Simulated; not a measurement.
# Calculated 14N nuclear quadrupole resonance for TaNO

Cell: an entry of the Crystallography Open Database (COD) whose atoms were relaxed with PBE, the cell held.

```cif
data_TaNO
_symmetry_space_group_name_H-M 'C2/m'
_symmetry_Int_Tables_number 12
_cell_length_a 12.9862
_cell_length_b 3.8909
_cell_length_c 6.7254
_cell_angle_alpha 90.000
_cell_angle_beta 107.413
_cell_angle_gamma 90.000
loop_
_atom_site_label
_atom_site_type_symbol
_atom_site_symmetry_multiplicity
_atom_site_Wyckoff_symbol
_atom_site_fract_x
_atom_site_fract_y
_atom_site_fract_z
Ta1 Ta 4 i 0.6028 0.0000 0.2076
Ta3 Ta 4 i 0.3103 0.0000 0.1948
N5 N 4 i 0.7595 0.0000 0.1482
N7 N 4 i 0.4455 0.0000 0.1368
O9 O 4 i 0.1338 0.0000 0.2110
O11 O 4 i 0.3597 0.0000 0.4933
```

One atom of each set is listed; the run and its k-mesh use a cell of 12 atoms with edges of 6.78, 6.78, 6.73 Å.

All values are calculated (DFT, r2SCAN, plane waves and PAW (field gradients read without the response of the frozen cores, which leaves them typically 4 to 6 % off), scalar-relativistic, 500 eV cutoff, Γ-centred 7×7×4 k-points, Fermi–Dirac smearing 0.02 eV), not measured.

14N: I = 1, Q = 20.44 mb (year-2017 value). Static lattice, zero field.

Question: At which frequencies do the 14N NQR lines lie?

Answer: For I = 1 the lines are ν± = (3/4)|C_Q|(1 ± η/3) and ν₀ = |C_Q|η/2.

```json
{"site": "N5", "atoms": "2", "V_zz (10²¹ V/m²)": "-0.55", "C_Q (MHz)": "-0.270", "η": "0.15", "line frequencies (MHz)": "0.0197, 0.193, 0.212"}
{"site": "N7", "atoms": "2", "V_zz (10²¹ V/m²)": "-1.81", "C_Q (MHz)": "-0.894", "η": "0.91", "line frequencies (MHz)": "0.409, 0.466, 0.875"}
```

Without spin–orbit coupling the gradients at and beside Ta can be off by some per cent, at some sites by more.

The run took 61 s of wall time (61 s of CPU time) and 1.3 GiB at its peak, on 1 thread of Intel Xeon Platinum 8488C (Sapphire Rapids) (x86_64; 16 cores open to the job, memory cap 3.0 GiB, no GPU), a shared host with a load of 0.4 a core.
